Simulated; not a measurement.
## LaAgGe2: reading a single point

```
Ag La Ge
1.0
     4.10216    0.00473   -0.00952
     0.00473    4.11138   -0.01751
    -0.02355   -0.04332   10.08388
Ag La Ge
2 2 4
Direct
  0.73469 0.22970 0.00755
  0.19160 0.77434 0.96780
  0.27959 0.19418 0.76073
  0.72875 0.78672 0.22055
  0.28735 0.18504 0.32209
  0.72817 0.74504 0.68696
  0.76112 0.22921 0.50274
  0.22668 0.79672 0.47280
```

Level: r2SCAN, no spin polarisation; 500 eV; 5×5×2 (shifted by 0, 0, 0.5 steps) mesh; methfessel-paxton occupations (width 0.0108 eV); the program, fixed geometry.

(1) Is it stable against the elements?

(2) Where is the largest force?

(3) Give the Bader charges.

(4) Metal or insulator?

Origin: a known structure type with other elements, at an estimated volume, so it need not be a known compound. Caveats: the k mesh is coarse if the cell is a metal; atoms or cell far from equilibrium; f levels without a U or exact exchange are poorly placed.

Answers

(1) 0.15 eV an atom against the elements' usual phases (free molecules for gases, crystals otherwise, with no correction for O₂ or N₂), so at this geometry it isn't bound against them. Relaxing would lower it.

(2) The largest is on Ge5: 4.49 eV/Å, components (-0.86, 4.10, -1.63). It makes 152° with the line to a nearest neighbour, Ge8 at 2.23 Å, pointing away from it.

(3) Bader charges in e: La +1.28, Ag -0.47, Ge -0.59 to -0.14. In the mean La gives up most and Ag takes most.

(4) It is a metal, with about 5.1 states/eV a cell as the mean within 0.25 eV of the Fermi level, mostly Ge p (35 %) and La d (34 %).

Run time: the run behind this (8 atoms in its input) took 2.3 min on one thread (processor not recorded). The program was a development build.
